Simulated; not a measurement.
Level of theory: DFT PBE, scalar-relativistic, plane waves, PAW. Settings: cutoff 420 eV, Γ-centred meshes spaced at most about 0.3 Å⁻¹, and about 0.25 Å⁻¹ or finer for metals (2π included), Gaussian smearing. No spin polarisation.

Each guess is relaxed in cell and atoms at zero pressure, on a coarse mesh first where it starts far from rest and then on a converged one. The steps can't lower the symmetry of the start, but it can rise. Energies are static (0 K, no zero-point motion).

Two unrelaxed guesses for Ge7Au:

A.

```
Ge Au
1.0
     5.86305    0.00000    0.00000
     0.00000    5.86305    0.00000
     0.00000    0.00000    5.86305
Ge Au
7 1
Direct
  0.25262 0.25262 0.25262
  0.00000 0.50000 0.50000
  0.50000 0.50000 0.00000
  0.50000 0.00000 0.50000
  0.74738 0.25262 0.74738
  0.74738 0.74738 0.25262
  0.25262 0.74738 0.74738
  0.00000 0.00000 0.00000
```

B.

```
Ge Au
1.0
     0.00000    4.17982    4.17982
     4.17982    0.00000    4.17982
     4.17982    4.17982    0.00000
Ge Au
7 1
Direct
  0.50000 0.50000 0.50000
  0.50000 0.00000 0.00000
  0.50000 0.00000 0.50000
  0.00000 0.50000 0.50000
  0.00000 0.50000 0.00000
  0.50000 0.50000 0.00000
  0.00000 0.00000 0.50000
  0.00000 0.00000 0.00000
```

**Question.** Where do they end, and which end is lower?

**Answer.** A ends lower, by 209 meV/atom. A: P-43m at 25.2 Å³/atom → P-43m at 24.4 Å³/atom; B: Fm-3m at 18.3 Å³/atom → Fm-3m at 19.3 Å³/atom. Counting Ge atoms around Au (those within 1.25 times the shortest such distance or 1.15 times the sum of covalent radii), the end of A has Au 4 and the end of B has Au 12. The end of A holds Ge–Ge bonds in all directions (shortest 2.51 Å); in the end of B the shortest Ge–Ge distance is 3.01 Å. End of A. Conventional cell: a = 5.798 Å. Ge on a site of symmetry 3m has 3 Ge at 2.51 Å and 1 Au at 2.52 Å; around Ge on a site of symmetry -42m lie 4 Ge at 2.51 Å; Au is surrounded by 4 Ge at 2.52 Å. End of B. Conventional cell: a = 8.523 Å. Around Ge on a site of symmetry m-3m lie 12 Ge at 3.01 Å; around Ge on a site of symmetry mmm lie 10 Ge at 3.01 Å and 2 Au at 3.01 Å; around Au lie 12 Ge at 3.01 Å.

Cells without such a test can be saddle points. Shaken at random and relaxed again, the end of A came back. Even the lowest of the cells shown lies +0.07 eV/atom against the elements. Spin–orbit coupling, which can matter for Au, is left out. Some structure types and database cells were kept out of the candidates from the start, so a known form may be missing.
